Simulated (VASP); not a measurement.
Crystal: MoAs2.

```
Mo As
1.0
     0.00000    3.40897    3.40897
     3.40897    0.00000    3.40897
     3.40897    3.40897    0.00000
Mo As
1 2
Direct
  0.00000 0.00000 0.00000
  0.25000 0.25000 0.25000
  0.75000 0.75000 0.75000
```

The cell was built by a generator and needn't be a form met in nature.

| Quantity | Value |
| --- | --- |
| Program | VASP 6.6.1 |
| Task | relaxation of cell and atoms |
| Functional | RPBE |
| Potentials or basis | VASP PAW PBE potentials, release 64 (Mo_sv, As) |
| Cutoff | 600 eV |
| k mesh | 7 × 7 × 7 |
| Occupations | gaussian, width 0.05 eV |
| Spin | no spin polarisation |

At the start: pressure -17.1 GPa; volume 26.41 Å³/atom.

**Question.** How do energy, volume and symmetry change on relaxing?

**Answer.** Over 6 steps the energy falls by 483.4 meV/atom and the volume is 19.61 Å³/atom (-25.8 %); space group Fm-3m (No. 225, to 0.05 Å).

Step by step:
```
step  energy change (eV)  largest force (eV/Å)  pressure (GPa)  volume (Å³)
   1              0.0000                0.0000          -17.07        79.23
   2             -0.9931                0.0000           21.65        51.14
   3             -1.4501                0.0000           -0.31        58.99
   4             -1.4501                0.0000            0.39        58.63
   5             -1.4501                0.0000           -0.35        59.01
   6             -1.4503                0.0000            0.01        58.82
```

Final structure:
```yaml
crystal:
  lattice:
    - [0.00000, 3.08680, 3.08680]
    - [3.08680, 0.00000, 3.08680]
    - [3.08680, 3.08680, 0.00000]
  atoms:
    - { symbol: Mo, position: [0.00000, 0.00000, 0.00000] }
    - { symbol: As, position: [0.25000, 0.25000, 0.25000] }
    - { symbol: As, position: [0.75000, 0.75000, 0.75000] }
```

Caveat: the volume moved by over 15 % at a fixed basis, so the end points are rough; the PAW data sets were made with another functional, which shifts forces and pressure a little.

The RPBE cell relaxation behind this (3 atoms in its input) needed 90 s on one MPI rank of AMD EPYC 9R45 (Zen 5). Launch command: `mpirun -np 1 vasp_std > vasp.out`. The host was shared with other jobs, which can slow a run.
